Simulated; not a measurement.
# EuS (rocksalt): the equilibrium volume, part 2 of 2

At what volume is EuS (rocksalt) free of pressure?

DFT PBE+U (U_eff = 6 eV on Eu 4f), scalar-relativistic, plane waves, PAW. Earlier steps stand in the parts before.

## Step 4: Next volume: 26.795 Å³/atom

input.yaml reads:

```yaml
crystal:
  lattice:
    - [0.0, 2.9923768132, 2.9923768132]
    - [2.9923768132, 0.0, 2.9923768132]
    - [2.9923768132, 2.9923768132, 0.0]
  atoms:
    - { symbol: Eu, position: [0.5, 0.5, 0.5], spin: 7.55 }
    - { symbol: S, position: [0.0, 0.0, 0.0] }
basis:
  ecutwfc: 420
  ecutrho_ratio: 4
kpoints:
  mp_grid: { grid: [8, 8, 8] }
hamiltonian:
  xc: pbe
  hubbard:
    sites:
      - { species: Eu, l: f, u_eff: 6.0, starting_ns: start.occupation_matrices }
    ns_hold: { iters: 6 }
scf:
  occupations: { method: gaussian, width: 0.05 }
  lower_state_search: "off"
output:
  forces: true
  stress: true
  eigenvalues: true
  populations: true
  hubbard: { sites: [{ species: Eu, l: f }] }
magnetization:
  spin_polarized: true
```

The open shells start from the occupation matrices of the run at the neighbouring geometry (file start.occupation_matrices).

Command:

```bash
$ dft run input.yaml --threads 4 --pin off --max-ram 7168MiB --backend cpu --events-out ev --progress --plain --runs-dir out
```

Log:

```text
Warning: RAYON_NUM_THREADS=4 ignored (pool sized by the plan → 4); use --threads N
Eu: projections on atomic orbitals take those of the free atom [Kr 4d10] 4f7 5s2 5p6 5d0 6s2, of charge +0.00 (hamiltonian.pseudopotentials.projection_atoms); the dataset's partial waves leave at most 1.0e-3 of an orbital's norm unspanned inside its sphere
S: projections on atomic orbitals take those of the free atom [Ne] 3s2 3p4, of charge +0.00 (hamiltonian.pseudopotentials.projection_atoms); the dataset's partial waves leave at most 1.6e-7 of an orbital's norm unspanned inside its sphere
hamiltonian.hubbard.sites[].starting_ns: atoms 0 take their starting occupation matrices from start.occupation_matrices, whose run converged (SHA-256 )
Engine: dft, aarch64-unknown-linux-gnu
Pseudopotentials: kind: paw
Pseudopotential: Eu, paw, valence charge 17, recommended cutoff 420 eV (normal), Eu.paw
Pseudopotential: S, paw, valence charge 6, recommended cutoff 420 eV (normal), S.paw
Functional definition: PBE
  parameter kappa = 0.804
  parameter beta = 0.06672455060314922
  exchange = pbe_x(kappa = kappa, mu = beta*pi^2/3)
  correlation = pbe_c(beta = beta)
Crystal: 2 atoms, lattice volume = 53.589 Å³
Basis set: ecut = 420 eV, 1067 PW (Γ), exchange–correlation on 60×60×60 points (8 copies of the dense FFT grid, shifted against one another)
Bands: 20, of which v1, the nominal top of the filled ones, is band 12 counted from 1 (11 counted from 0)
Symmetry: 48 space group operations
Space group: Fm-3m (ITA 225), of the structure as read, at distance tolerance 3.8e-5 Å
Magnetic group: BNS 225.116 (UNI 1618), of the structure as read, at distance tolerance 3.8e-5 Å
k-points: 29 of 512
Non-local potential: Eu, projectors of the file, l = 0: 3, l = 1: 2, l = 2: 2, l = 3: 3
Non-local potential: S, projectors of the file, l = 0: 2, l = 1: 2, l = 2: 2
PAW form: soft (Blöchl's): semilocal exchange-correlation on the pseudo side does not see the compensation charge
PAW one-centre angular grid: Eu, 590 points (default); XC on 64 Gauss nodes
PAW one-centre angular grid: S, 110 points (default); XC on 64 Gauss nodes
Initial density: superposition of atomic densities (chi_scale 0.1, normalization cell)
Starting moments: Σ|m| = 7.55 μB on 1 of 2 sites
Initial wavefunctions: pseudopotential atomic-orbital guess
Functional: x = pbe(κ = 0.804, μ = 0.2195149727645171), c = pbe(β = 0.06672455060314922)
SCF iter   1: F=—  HF=-9670.757187 eV  |F-HF|=—  |Δ(HF+E_count)|=         —  Δρ=2.67e-1 (↑2.67e-1 ↓2.00e-1)  dr2=2.93e0  dr2_m=2.66e1  M=7.000 μB ∫|m|=7.299 μB  β_m=1.00  ethr=3.10e-3  ⟨swp⟩=5.8  Hψ=5837  notcnv=0
preconditioner: auto → none  [insulator: Δε(μ)=1.583 eV  Ē_g=13.529 eV  σ=0.050 eV  W_gap=1.00  n_scr=14 (ndim 8)  ℏωp=23.2 eV  f_vac=0.000  D(μ)=0.00/eV (n_scr^D=0)  ε∞_Penn≈4.0]
SCF iter   2: F=—  HF=-9664.654494 eV  |F-HF|=—  |Δ(HF+E_count)|=    6.10e0  Δρ=3.77e-2 (↑3.77e-2 ↓2.18e-2)  dr2=3.19e-1  dr2_m=3.81e-1  M=7.000 μB ∫|m|=7.185 μB  β_m=1.00  ethr=3.10e-3  ⟨swp⟩=3.5  Hψ=3417  notcnv=0  defer=99
SCF iter   3: F=—  HF=-9667.296190 eV  |F-HF|=—  |Δ(HF+E_count)|=    2.64e0  Δρ=1.01e-2 (↑1.01e-2 ↓4.89e-3)  dr2=5.66e-2  dr2_m=9.17e-3  M=7.000 μB ∫|m|=7.161 μB  β_m=1.00  ethr=1.39e-3  ⟨swp⟩=3.9  Hψ=2792  notcnv=0  defer=99
SCF iter   4: F=—  HF=-9670.044693 eV  |F-HF|=—  |Δ(HF+E_count)|=    2.75e0  Δρ=4.69e-3 (↑4.43e-3 ↓4.69e-3)  dr2=1.10e-2  dr2_m=5.73e-3  M=7.000 μB ∫|m|=7.150 μB  β_m=0.30  ethr=2.46e-4  ⟨swp⟩=3.3  Hψ=2628  notcnv=0  defer=104
SCF iter   5: F=—  HF=-9671.369199 eV  |F-HF|=—  |Δ(HF+E_count)|=    1.32e0  Δρ=4.69e-3 (↑4.12e-3 ↓4.69e-3)  dr2=2.71e-4  dr2_m=9.43e-3  M=7.000 μB ∫|m|=7.142 μB  β_m=0.30  ethr=4.80e-5  ⟨swp⟩=3.2  Hψ=2435  notcnv=0  defer=105
Mixer restart at iter 5: flushing history
spin-set hold released at iteration 5 (site moments contracting): the magnetisation degrees of freedom join the quasi-Newton model from the next iteration; the mixer history was flushed
SCF iter   6: F=—  HF=-9671.965727 eV  |F-HF|=—  |Δ(HF+E_count)|=   5.97e-1  Δρ=5.12e-3 (↑3.04e-3 ↓5.12e-3)  dr2=1.51e-3  dr2_m=8.03e-3  M=7.000 μB ∫|m|=7.140 μB  β_m=0.65  ethr=1.18e-6  ⟨swp⟩=3.1  Hψ=2684  notcnv=0  defer=108
SCF iter   7: F=—  HF=-9672.619632 eV  |F-HF|=—  |Δ(HF+E_count)|=   6.54e-1  Δρ=7.67e-3 (↑7.67e-3 ↓9.05e-4)  dr2=2.60e-2  dr2_m=8.22e-3  M=7.000 μB ∫|m|=7.131 μB  β_m=0.65  ethr=1.18e-6  ⟨swp⟩=4.9  Hψ=4086  notcnv=0  defer=114
Mixer restart at iter 7: flushing history
SCF iter   8: F=—  HF=-9672.609653 eV  |F-HF|=—  |Δ(HF+E_count)|=         —  Δρ=1.18e-3 (↑8.72e-4 ↓1.18e-3)  dr2=2.38e-4  dr2_m=4.94e-4  M=7.000 μB ∫|m|=7.136 μB  β_m=0.65  ethr=1.18e-6  ⟨swp⟩=4.3  Hψ=3085  notcnv=0  defer=113
SCF iter   9: F=—  HF=-9672.610341 eV  |F-HF|=—  |Δ(HF+E_count)|=   6.88e-4  Δρ=1.16e-3 (↑1.16e-3 ↓4.31e-4)  dr2=4.00e-4  dr2_m=2.92e-4  M=7.000 μB ∫|m|=7.135 μB  β_m=0.63  ethr=1.03e-6  ⟨swp⟩=2.6  Hψ=2314  notcnv=0  defer=112
SCF iter  10: F=—  HF=-9672.610334 eV  |F-HF|=—  |Δ(HF+E_count)|=   7.63e-6  Δρ=3.59e-4 (↑1.67e-4 ↓3.59e-4)  dr2=1.22e-4  dr2_m=1.41e-5  M=7.000 μB ∫|m|=7.136 μB  β_m=0.58  ethr=1.03e-6  ⟨swp⟩=2.7  Hψ=2120  notcnv=0  defer=109
SCF iter  11: F=—  HF=-9672.610325 eV  |F-HF|=—  |Δ(HF+E_count)|=   8.90e-6  Δρ=1.22e-4 (↑6.81e-5 ↓1.22e-4)  dr2=1.34e-5  dr2_m=2.94e-6  M=7.000 μB ∫|m|=7.136 μB  β_m=0.56  ethr=5.31e-7  ⟨swp⟩=2.0  Hψ=1553  notcnv=0  defer=109
SCF iter  12: F=—  HF=-9672.610324 eV  |F-HF|=—  |Δ(HF+E_count)|=   5.51e-7  Δρ=2.53e-5 (↑1.68e-5 ↓2.53e-5)  dr2=6.99e-8  dr2_m=2.13e-7  M=7.000 μB ∫|m|=7.136 μB  β_m=0.63  ethr=4.35e-10  ⟨swp⟩=11.6  Hψ=7693  notcnv=0
SCF iter  13: F=-9672.610324 eV  HF=-9672.610324 eV  |F-HF|=3.22e-9  |Δ(HF+E_count)|=   1.31e-7  Δρ=3.32e-6 (↑3.22e-6 ↓3.32e-6)  dr2=5.97e-10  dr2_m=5.03e-9  M=7.000 μB ∫|m|=7.136 μB  ethr=3.04e-10  ⟨swp⟩=5.1  Hψ=4287  notcnv=0
SCF 1 converged in 13 iterations: F = -9672.610324 eV  dr2 = 5.97e-10
SCF converged after 13 iterations
Magnetization: 7.0000 μB (15.0000 up, 8.0000 down)
Absolute magnetization: 7.1363 μB (∫|ρ↑−ρ↓|, with the PAW one-centre terms)
Spin contamination: 0.0091 ħ² per cell (⟨S²⟩ above its minimum at these occupations)
Per-site moments (μB) at R_I (Å): [(6.868904372845509, 1.2343554354450001), (-0.06463522588195607, 1.2343554354450001)]
Free energy (F): -9672.610324 eV
Harris-Foulkes:  -9672.610324 eV  (|F-HF|=3.22e-9)
Internal energy: -9672.610324 eV  (E = F + TS)
E sigma→0 (E₀):  -9672.610324 eV
Fermi energy:    9.146253 eV
--- Per-component energies (eV) ---
  E_band       = -22.580270
  E_kinetic    = 458.005666
  E_local      = -2179.707643  (includes V_loc(G=0)·N_el)
  E_nonlocal   = 508.690750
  E_hartree    = 867.301279
  E_xc         = -274.753542
  E_vxc        = -290.870374  (∫ρ·V_xc dr)
  E_hubbard    = 0.122978  (on-site DFT+U / exact-exchange correction)
  E_vhub       = -20.708863  (the Hubbard potential's part of the band-sum identity)
  E_paw        = -6992.222877  (= ΣΔE_a)
  E_vpaw       = -232.592410  (= ΣTr[D̂ρ^β])
  E_aug_tail   = 0.000001  (compensation charges beyond the density's cutoff)
  E_ewald      = -2060.046937
  E_smearing   = -0.000000  (= −TS)
  E_closure    = 0.000000  (closes the sum)
  Σ components = -9672.610324   (vs F -9672.610324, Δ=0.00e0)
--- Specified on-site occupations, and those of the state reported ---
  electrons in the specified blocks: 6.9845 specified, 6.9849 found
  site 0 (l=f) ↑: largest change of an orbital's occupation 0.0001; electrons 6.9714 specified, 6.9719 found; spectral distance 0.0002
  site 0 (l=f) ↓: largest change of an orbital's occupation 0.0000; electrons 0.0131 specified, 0.0130 found; spectral distance 0.0000
--- Forces (eV/Å), atoms counted from 1 ---
  atom   1  Eu     0.00000000    -0.00000000    -0.00000000
  atom   2  S     -0.00000000     0.00000000    -0.00000000
  max |Σ_I F_I| component: 5.84e-29 eV/Å
--- Stress (GPa, compression-positive) ---
        0.034380       0.000000      -0.000000
       -0.000000       0.034380      -0.000000
        0.000000      -0.000000       0.034380
  P = ⅓ Tr σ = 0.0344 GPa (0.344 kbar)
--- Band table (eV; the first three rows and the last of 58) ---
  k-point 0 ↑: bands = ["-30.7991", "-9.5989", "-9.5989", "-9.5989", "-3.2362", "6.7403", "6.7403", "6.7403", "7.5574", "7.7525", "7.7525", "7.7525", "8.7590", "8.7590", "8.7590", "11.0631", "11.4254", "11.4254", "11.4254", "12.2837"]
  k-point 1 ↑: bands = ["-30.7972", "-9.6514", "-9.6025", "-9.6025", "-3.1223", "6.4678", "6.7026", "6.7026", "7.5696", "7.7294", "7.7294", "7.7533", "8.3609", "8.4903", "8.4903", "11.4118", "11.7049", "11.7049", "11.9361", "12.8226"]
  k-point 2 ↑: bands = ["-30.7928", "-9.7731", "-9.6112", "-9.6112", "-2.8453", "5.7897", "6.5917", "6.5917", "7.5944", "7.6782", "7.6782", "7.7551", "7.9550", "8.0576", "8.0576", "11.7417", "12.4267", "12.4267", "13.3028", "14.0953"]
  k-point 28 ↓: bands = ["-27.6467", "-7.4757", "-7.4757", "-7.4449", "-2.6612", "6.2775", "6.6657", "6.6657", "12.6068", "12.6068", "14.5777", "15.1499", "16.3229", "18.0717", "18.0717", "18.2599", "18.2915", "18.3929", "18.4142", "18.4142"]
Occupation matrices written to <dir>
--- Löwdin populations: 2 sites ---
  site symbol       q [e]    m [muB]
     0     Eu     16.6628     7.0812
     1      S      6.3076    -0.0878
  spilling = 0.001288 (of n_electrons = 23.000000)
--- Occupation matrices: 1 shell (run DFT+U table (all-electron-ortho-atomic); ε = 2.20e-4) ---
  Eu0 f_4F: site group Oh (m-3m)
  Eu0 f_4F up     Tr n = 6.9719  λ = 0.994 0.994 0.994 0.997 0.997 0.997 0.997  [3× z3 0.33 (T1u 1.00) T1u(1.00) | 4× z(x2-y2) 0.25 (T2u 0.75) T2u(0.75)]
  Eu0 f_4F dn     Tr n = 0.0130  λ = 0.000 0.001 0.001 0.001 0.003 0.003 0.003  [xyz 1.00 (A2u 1.00) A2u(1.00) | 3× z(x2-y2) 0.33 (T2u 1.00) T2u(1.00) | 3× z3 0.33 (T1u 1.00) T1u(1.00)]
  specified occupation → Eu0 f_4F up: matrix, ‖Δ‖_F = 0.0002, Tr Δ = -0.0005, displaced = 0.0003, d_λ = 0.0002; orbital distance = 0.0000
  specified occupation → Eu0 f_4F dn: matrix, ‖Δ‖_F = 0.0000, Tr Δ = +0.0001, displaced = 0.0001, d_λ = 0.0000; orbital distance = 0.0000
  Tr n, λ and their labels are of the run-group-symmetrised matrices; stabiliser: 48 of 96 elements of G0×{1,Θ} (closed), max defect 4.0e-15 at τ = 4.7e-5
```

It took 2.1 s on 4 threads of Arm Neoverse V2, shared host; peak memory 0.4 GiB.

This gives: volume 26.795 Å³/atom, pressure 0.03 GPa, mesh gap 0.77 eV, moments in the atoms' spheres Eu 6.87; S -0.06 μB.

## Step 5: Pressure against volume so far

```csv
step,level,mesh,relaxed,volume (Å³/atom),pressure (GPa)
2,PBE+U,4×4×4,nothing,26.688,0.42
3,PBE+U,8×8×8,nothing,26.688,0.23
4,PBE+U,8×8×8,nothing,26.795,0.03
```

How the cell compares, before and after:

| cell as typed | before | after | change |
| --- | --- | --- | --- |
| a (Å) | 4.226 | 4.232 | +0.1 % |
| b (Å) | 4.226 | 4.232 | +0.1 % |
| c (Å) | 4.226 | 4.232 | +0.1 % |
| volume (Å³/atom) | 26.688 | 26.795 | +0.4 % |
| shortest distance (Å) | 2.988 | 2.992 | +0.1 % |
| space group | Fm-3m | Fm-3m | same |

## Step 6: Outcome

The summary covers parts 1 to 2. Changes of volume or cell count from the first structure of part 1.

```
               quantity                                                                      value
                 volume                                                             26.795 Å³/atom
               pressure                                                                   0.03 GPa
      conventional cell  a = 5.985 Å, b = 5.985 Å, c = 5.985 Å, α = 90.00°, β = 90.00°, γ = 90.00°
        gap on the mesh                                                                    0.77 eV
spin moments in spheres                                                        Eu 6.87; S -0.06 μB
```

**Reading.** Over the 3 runs shown the cell moved from 26.69 to 26.79 Å³/atom, a change of +0.4 %, where the pressure is zero within 0.03 GPa. With a Hubbard U or exact exchange the result depends on the state in which the open shell ends, and a lower one can't be excluded. Spin–orbit coupling is left out, though the cell holds Eu; it splits the 4f levels.
